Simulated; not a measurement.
# AlB2-type BaB₂

Level of theory: DFT, PBE, scalar-relativistic, no spin polarisation; plane waves to 420 eV with PAW datasets, 12×12×8 k-mesh, Gaussian smearing of 0.05 eV. The datasets are the program's generated set soft_2.

```
CELL_PARAMETERS angstrom
3.25569 0.00000 0.00000
-1.62784 2.81951 0.00000
0.00000 0.00000 4.97889
ATOMIC_POSITIONS crystal
Ba 0.00000 0.00000 0.00000
B 0.33333 0.66667 0.50000
B 0.66667 0.33333 0.50000
```

The cell came from substitution into a structure type; whether the compound takes it is for experiment to say.

The geometry was relaxed with PBE and stays fixed; the gap of the first row includes a band path, the others are on their meshes. A negative pressure means that the level wants a smaller cell.

| level | k-mesh | gap (eV) | P (GPa) | rough cost (core-min) |
| --- | --- | --- | --- | --- |
| PBE | 12×12×8 | metal | 0.0 | – |
| HSE06 | 8×8×4 | metal | -1.0 | 1.7 |
| PBE with spin–orbit coupling | 12×12×8 | metal | 0.0 | 0.9 |
| LDA | 12×12×8 | metal | -5.8 | 0.15 |
| PBEsol | 12×12×8 | metal | -3.4 | 0.14 |

(1) And under r²SCAN (12×12×8, 500 eV): gap, pressure?

Answer:

(1) Gap zero (metallic), pressure 0.6 GPa; cost of the order of 22 core-seconds.

**Reading the ladder.**

To first order a pressure P at this geometry moves the equilibrium volume by ΔV/V ≈ P/B0, with B0 = 96 GPa from PBE's equation of state: r²SCAN 0.61/95.7 = +0.6 %, about 15.3 Å³/atom; PBEsol −3.36/95.7 = −3.5 %, about 14.7 Å³/atom; LDA −5.76/95.7 = −6.0 %, about 14.3 Å³/atom; HSE06 −0.97/95.7 = −1.0 %, about 15.1 Å³/atom (from 15.23). These are estimates, not relaxations, and those over 6 % overshoot where the cell shrinks, since it stiffens.

The pressures rise from LDA over PBEsol to PBE. The gradient terms favour an uneven density and so weaken the binding; PBEsol's are smaller than PBE's, and LDA has none.

The hybrid's mesh is coarser. The hybrid's pressure is less tightly converged. Pressures are a third of the stress tensor's trace; costs are rough, on shared cores.
